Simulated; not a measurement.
## Structure optimisation: bismuth, dhcp

Method: DFT, r2SCAN, plane waves (500 eV) with PAW, scalar-relativistic. The PAW files were generated under PBE, with cores re-solved for the functional.

k-point mesh 10×10×3, Fermi-Dirac smearing 0.1 eV, no spin polarisation. Cell and atoms relax.

Starting structure:

```yaml
crystal:
  lattice:
    - [3.55798, 0.00000, 0.00000]
    - [-1.77899, 3.08130, 0.00000]
    - [0.00000, 0.00000, 11.62037]
  atoms:
    - { symbol: Bi, position: [0.00000, 0.00000, 0.00000] }
    - { symbol: Bi, position: [0.00000, 0.00000, 0.50000] }
    - { symbol: Bi, position: [0.33333, 0.66667, 0.25000] }
    - { symbol: Bi, position: [0.66667, 0.33333, 0.75000] }
```

Q: What cell does the relaxation end in?

A: P6_3/mmc with a = 3.506 Å, c = 11.754 Å (c/a = 3.353); 31.28 Å³ per atom against 31.85 at the start (-1.8 %).

Q: How much energy does the relaxation gain?

A: 4.4 meV per atom.

Path of the relaxation (the plane waves are chosen anew near the end, which can shift the energy a little):

| step | E − E(final) (meV/atom) | V (Å³/atom) | P (GPa) | max force (eV/Å) |
| --- | --- | --- | --- | --- |
| 0 | 4.41 | 31.849 | -1.03 | 0.000 |
| 1 | 0.62 | 30.965 | 0.54 | 0.000 |
| 2 | -0.01 | 31.215 | 0.09 | 0.000 |
| 3 | -0.08 | 31.275 | 0.00 | 0.000 |
| 4 | 0.00 | 31.275 | 0.00 | 0.000 |

Run time: the r2SCAN relaxation behind this (4 atoms in its input) took 80 s (wall time) on one thread of Intel Xeon Platinum 8259CL (Skylake/Cascade Lake). Command: `dft run input.yaml --threads 1 --pin off --max-ram 3584MiB --backend cpu --events-out ev --progress --plain --runs-dir out`. The host was shared, so the time is rough. The program was a development build.
